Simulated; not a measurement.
The system is SnS.

```
Sn S
1.0
     3.66318    0.00000    0.00000
     0.00000    3.66318    0.00000
     0.00000    0.00000    3.66318
Sn S
1 1
Direct
  0.00000 0.00000 0.00000
  0.50000 0.50000 0.50000
```

The cell was built by a generator and needn't be a form met in nature.

- Program: an electronic-structure code
- Task: relaxation of cell and atoms
- Functional: PBEsol
- Potentials or basis: built-in PAW
- Cutoff: 420 eV (not typed: the program's choice for these potentials)
- k mesh: 7 × 7 × 7
- Occupations: fermi-dirac, width 0.05 eV
- Spin: no spin polarisation

At the start: volume 24.58 Å³/atom.

Task: How do energy, volume and symmetry change on relaxing?

Result: It ends after 4 steps and the volume is 21.22 Å³/atom (-13.7 %); space group Pm-3m (No. 221, to 0.05 Å).

Step by step:
```tsv
step	energy change (eV)	largest force (eV/Å)	volume (Å³)
1	0.0000	0.0000	49.16
2	-0.1788	0.0000	42.28
3	-0.1789	0.0000	42.44
4	-0.1780	0.0000	42.44
```

Final structure:
```cif
data_structure
_symmetry_space_group_name_H-M 'P 1'
_symmetry_Int_Tables_number 1
_cell_length_a 3.4881
_cell_length_b 3.4881
_cell_length_c 3.4881
_cell_angle_alpha 90.000
_cell_angle_beta 90.000
_cell_angle_gamma 90.000
_cell_volume 42.44
loop_
_atom_site_label
_atom_site_type_symbol
_atom_site_fract_x
_atom_site_fract_y
_atom_site_fract_z
_atom_site_occupancy
Sn1 Sn 0.00000 0.00000 0.00000 1
S1 S 0.50000 0.50000 0.50000 1
```

Caveat: the plane-wave basis is chosen anew once the cell has moved, so the energies of steps on either side of that aren't comparable; the PAW data sets come from PBE, with cores solved anew for the run's functional, which leaves a small shift of forces and pressure.

The PBEsol cell relaxation behind this (2 atoms in its input) took 2 s of wall time on 2 threads of Arm Neoverse V2, with a peak memory of 0.3 GiB. Launch command: `dft run input.yaml --threads 2 --pin off --max-ram 5632MiB --backend cpu --events-out ev --progress --plain --runs-dir out`. The host was shared, and the program was a development build.
